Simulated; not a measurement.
# Ag started on a Si site next to Si started in the widest void in α-quartz SiO2, 73 atoms, charge +1

These are results of an electronic-structure code, DFT, PBEsol, PAW, plane waves, not measurements.

Command:

```sh
dft run in.yaml --threads 8 --pin off --max-ram 118750MiB --runs-dir r --events-out ev --progress --plain --backend cuda --devices 0,
```

The input less its lattice and atoms:

```yaml
crystal:
  symmetry: { detect: false }
kpoints:
  mp_grid: { grid: [1, 1, 1], shift: [0.25, 0.25, 0.25] }
hamiltonian:
  xc: pbesol
total_charge: 1
scf:
  occupations: { method: fermi_dirac, width: 0.01 }
relax:
  f_tol: 0.03
  max_steps: 80
  escape_saddle: false
  adjacent_minimum: "off"
output:
  forces: true
  eigenvalues: true
  populations: true
  charged_corrections: { epsilon: 4.5 }
```

Start:

```xyz
73
Lattice="9.9016 0.0000 0.0000 -4.9508 8.5751 0.0000 0.0000 0.0000 10.8859" Properties=species:S:1:pos:R:3 pbc="T T T"
Si    2.3071    0.0128    1.8308
Si    2.3411    0.0071    7.2329
Si   -0.1666    4.2883    1.8326
Si   -0.1428    4.2771    7.2665
Si    7.2867    0.0093    1.8223
Si    2.3605    8.5655    7.2636
Si    4.7987    4.2780    1.7692
Si    4.8176    4.2840    7.2725
Si    8.7445    1.9896    3.6121
Si   -1.1655    2.0290    9.0546
Si    6.2848    6.2582    3.5854
Si   -3.6238    6.3364    9.0474
Si    3.7922    2.0534    3.5904
Si    3.7848    2.0112    9.1007
Si    1.3113    6.3117    3.6541
Si    1.2931    6.3238    9.0518
Si    1.3476    2.2960    0.0336
Si   -1.1871    6.5588    0.0104
Si   -1.1564    6.5880    5.4544
Si    6.2775    2.2770    0.0182
Si    6.2525    2.2557    5.4464
Si    3.7880    6.5783    0.0361
Si    3.7873    6.5365    5.4390
Si   -1.1934    4.6832    4.3243
Ag    1.2570    2.2880    5.4220
O     1.3897    1.1258    1.1742
O     1.3709    1.1478    6.6054
O    -1.1017    5.4407    1.1593
O    -1.0749    5.4087    6.5996
O     6.3485    1.1152    1.1740
O     6.3375    1.1750    6.6259
O     3.8343    5.4509    1.1636
O     3.8485    5.4133    6.5913
O     3.2634    0.6295    2.9720
O     3.2903    0.6237    8.4204
O     0.8227    4.9245    3.0102
O     0.7896    4.9373    8.4375
O     8.2394    0.6373    2.9570
O     8.2364    0.6399    8.4363
O     5.7133    4.9359    2.9659
O     5.7317    4.9188    8.4484
O     2.7739    2.5139    4.7563
O     2.7809    2.5255   10.2587
O     0.3059    6.7953    4.8034
O     0.3124    6.8205   10.2427
O     7.7244    2.5163    4.7768
O     7.7365    2.5302   10.2430
O     5.2504    6.8159    4.7824
O     5.2498    6.8067   10.2230
O     0.2972    1.7889    4.2855
O     0.3336    1.7679    9.6961
O    -2.1898    6.0369    4.2779
O    -2.1726    6.0762    9.6955
O     5.2237    1.8011    4.2562
O     5.2246    1.7726    9.7119
O     2.7736    6.0804    4.2945
O     2.7698    6.0451    9.6857
O    -1.0831    3.1486    2.4700
O    -1.0755    3.1271    7.9217
O    -3.5314    7.3897    2.4880
O    -3.5609    7.4129    7.8571
O     3.8524    3.1338    2.4878
O     3.8687    3.1366    7.8730
O     1.3863    7.4326    2.4761
O     1.4310    7.4316    7.9196
O     0.7828    3.6727    0.6557
O     0.7900    3.6639    6.0635
O    -1.6893    7.9769    0.6685
O    -1.6500    7.9352    6.0626
O     5.7229    3.6632    0.6650
O     5.7601    3.6754    6.1213
O     3.2588    7.9600    0.6443
O     3.2472    7.9447    6.1047
```

Steps:

```json
{"step": "start", "energy less the first (eV)": "0.000", "largest force component (eV/Å)": "17.294"}
{"step": "1", "energy less the first (eV)": "-9.635", "largest force component (eV/Å)": "6.327"}
{"step": "2", "energy less the first (eV)": "-13.540", "largest force component (eV/Å)": "1.661"}
{"step": "3", "energy less the first (eV)": "-14.837", "largest force component (eV/Å)": "1.227"}
{"step": "4", "energy less the first (eV)": "-15.700", "largest force component (eV/Å)": "1.318"}
{"step": "5", "energy less the first (eV)": "-16.183", "largest force component (eV/Å)": "2.739"}
{"step": "6", "energy less the first (eV)": "-16.733", "largest force component (eV/Å)": "1.441"}
{"step": "7", "energy less the first (eV)": "-16.993", "largest force component (eV/Å)": "0.943"}
{"step": "8", "energy less the first (eV)": "-17.173", "largest force component (eV/Å)": "0.940"}
{"step": "9", "energy less the first (eV)": "-17.378", "largest force component (eV/Å)": "0.693"}
{"step": "10", "energy less the first (eV)": "-17.702", "largest force component (eV/Å)": "0.962"}
{"step": "11", "energy less the first (eV)": "-18.128", "largest force component (eV/Å)": "0.814"}
{"step": "12", "energy less the first (eV)": "-18.482", "largest force component (eV/Å)": "2.341"}
{"step": "13", "energy less the first (eV)": "-19.111", "largest force component (eV/Å)": "1.057"}
{"step": "14", "energy less the first (eV)": "-19.514", "largest force component (eV/Å)": "0.929"}
{"step": "15", "energy less the first (eV)": "-19.678", "largest force component (eV/Å)": "1.160"}
{"step": "16", "energy less the first (eV)": "-20.022", "largest force component (eV/Å)": "0.905"}
{"step": "17", "energy less the first (eV)": "-20.291", "largest force component (eV/Å)": "0.712"}
{"step": "18", "energy less the first (eV)": "-20.517", "largest force component (eV/Å)": "0.393"}
{"step": "19", "energy less the first (eV)": "-20.700", "largest force component (eV/Å)": "0.667"}
{"step": "20", "energy less the first (eV)": "-20.929", "largest force component (eV/Å)": "0.496"}
{"step": "21", "energy less the first (eV)": "-21.023", "largest force component (eV/Å)": "0.422"}
{"step": "22", "energy less the first (eV)": "-21.249", "largest force component (eV/Å)": "1.286"}
{"step": "23", "energy less the first (eV)": "-21.538", "largest force component (eV/Å)": "1.125"}
{"step": "24", "energy less the first (eV)": "-21.899", "largest force component (eV/Å)": "0.702"}
{"step": "25", "energy less the first (eV)": "-22.473", "largest force component (eV/Å)": "1.381"}
{"step": "26", "energy less the first (eV)": "-23.172", "largest force component (eV/Å)": "1.489"}
{"step": "27", "energy less the first (eV)": "-23.616", "largest force component (eV/Å)": "2.688"}
{"step": "28", "energy less the first (eV)": "-24.275", "largest force component (eV/Å)": "0.893"}
{"step": "29", "energy less the first (eV)": "-24.430", "largest force component (eV/Å)": "0.482"}
{"step": "30", "energy less the first (eV)": "-24.510", "largest force component (eV/Å)": "0.507"}
{"step": "31", "energy less the first (eV)": "-24.587", "largest force component (eV/Å)": "0.235"}
{"step": "32", "energy less the first (eV)": "-24.646", "largest force component (eV/Å)": "0.221"}
{"step": "33", "energy less the first (eV)": "-24.692", "largest force component (eV/Å)": "0.239"}
{"step": "34", "energy less the first (eV)": "-24.741", "largest force component (eV/Å)": "0.131"}
{"step": "35", "energy less the first (eV)": "-24.788", "largest force component (eV/Å)": "0.125"}
{"step": "36", "energy less the first (eV)": "-24.837", "largest force component (eV/Å)": "0.122"}
{"step": "37", "energy less the first (eV)": "-24.882", "largest force component (eV/Å)": "0.122"}
{"step": "38", "energy less the first (eV)": "-24.924", "largest force component (eV/Å)": "0.273"}
{"step": "39", "energy less the first (eV)": "-24.929", "largest force component (eV/Å)": "0.253"}
{"step": "40", "energy less the first (eV)": "-24.932", "largest force component (eV/Å)": "0.351"}
{"step": "41", "energy less the first (eV)": "-24.959", "largest force component (eV/Å)": "0.293"}
{"step": "42", "energy less the first (eV)": "-25.123", "largest force component (eV/Å)": "1.090"}
{"step": "43", "energy less the first (eV)": "-25.567", "largest force component (eV/Å)": "1.951"}
{"step": "44", "energy less the first (eV)": "-26.247", "largest force component (eV/Å)": "1.964"}
{"step": "45", "energy less the first (eV)": "-26.794", "largest force component (eV/Å)": "0.773"}
{"step": "46", "energy less the first (eV)": "-27.203", "largest force component (eV/Å)": "0.275"}
{"step": "47", "energy less the first (eV)": "-27.350", "largest force component (eV/Å)": "0.142"}
{"step": "48", "energy less the first (eV)": "-27.373", "largest force component (eV/Å)": "0.147"}
{"step": "49", "energy less the first (eV)": "-27.383", "largest force component (eV/Å)": "0.050"}
{"step": "50", "energy less the first (eV)": "-27.385", "largest force component (eV/Å)": "0.087"}
{"step": "51", "energy less the first (eV)": "-27.386", "largest force component (eV/Å)": "0.031"}
{"step": "52", "energy less the first (eV)": "-27.387", "largest force component (eV/Å)": "0.046"}
{"step": "53", "energy less the first (eV)": "-27.388", "largest force component (eV/Å)": "0.013"}
```

End:

```
Si Ag O
1.0
     9.90164    0.00000    0.00000
    -4.95082    8.57507    0.00000
     0.00000    0.00000   10.88588
Si Ag O
24 1 48
Direct
  0.22247 0.00481 0.16964
  0.23733 0.00590 0.65986
  0.23963 0.49565 0.15741
  0.21017 0.51355 0.65785
  0.73271 0.99311 0.16674
  0.73980 0.00681 0.66258
  0.72426 0.49741 0.15607
  0.75355 0.49727 0.65989
  0.99945 0.22781 0.32049
  0.00073 0.24282 0.83043
  0.98774 0.73811 0.32336
  0.00134 0.74496 0.82765
  0.49026 0.24495 0.33273
  0.50823 0.21549 0.83227
  0.49205 0.72966 0.33409
  0.49207 0.75906 0.83029
  0.27163 0.26847 0.99057
  0.26109 0.77044 0.00536
  0.25238 0.77080 0.48467
  0.76552 0.25781 0.00547
  0.76519 0.26652 0.48480
  0.74779 0.76009 0.98797
  0.75473 0.75309 0.50223
  0.26299 0.27677 0.49964
  0.44051 0.44591 0.74527
  0.20080 0.13337 0.09330
  0.22230 0.15383 0.61239
  0.20355 0.62419 0.09810
  0.17455 0.63610 0.59042
  0.71296 0.13765 0.11968
  0.71937 0.13941 0.59342
  0.69062 0.62482 0.09100
  0.69882 0.61721 0.60841
  0.34482 0.08427 0.28181
  0.37294 0.06343 0.76454
  0.36092 0.56887 0.27113
  0.34541 0.60616 0.76374
  0.87181 0.05803 0.26802
  0.87280 0.08033 0.76845
  0.85744 0.57713 0.26090
  0.88460 0.57813 0.76430
  0.42869 0.31794 0.43902
  0.43139 0.28517 0.92948
  0.41550 0.78802 0.43868
  0.42729 0.81400 0.94348
  0.91948 0.29521 0.41302
  0.92866 0.28928 0.94560
  0.91530 0.78132 0.44067
  0.90855 0.79224 0.92467
  0.12786 0.20599 0.39694
  0.14872 0.22782 0.87777
  0.13227 0.71835 0.37046
  0.13403 0.72454 0.89666
  0.61888 0.20901 0.39213
  0.63099 0.18005 0.89959
  0.61947 0.69606 0.39921
  0.61199 0.70425 0.88169
  0.07902 0.35010 0.20832
  0.05819 0.37847 0.72577
  0.05267 0.87723 0.22214
  0.07478 0.87791 0.72172
  0.56347 0.36629 0.21907
  0.60051 0.35052 0.72615
  0.57174 0.86281 0.22925
  0.57297 0.89028 0.72599
  0.31275 0.43420 0.05113
  0.27978 0.43654 0.56076
  0.28975 0.92479 0.07704
  0.28387 0.93385 0.54471
  0.78265 0.42089 0.05149
  0.80883 0.43269 0.54676
  0.77595 0.92067 0.04947
  0.78695 0.91381 0.56566
```

Self-consistency was reached.

Time: 66 s of wall time on one NVIDIA GB300 with 8 processor threads, on a host shared with other runs; peak host memory 1.9 GiB.

(1) How much energy did the relaxation gain, and which atom moved most?

The one k point has no symmetry partners, which can distort the end along one axis.

## Answers

(1) 27.39 eV in 53 steps, from a start with small random displacements (neighbours that lie too close to an added atom are first pushed off); atom 24 (Si) moved 3.53 Å, the median atom 0.18 Å (drift of the whole cell removed).
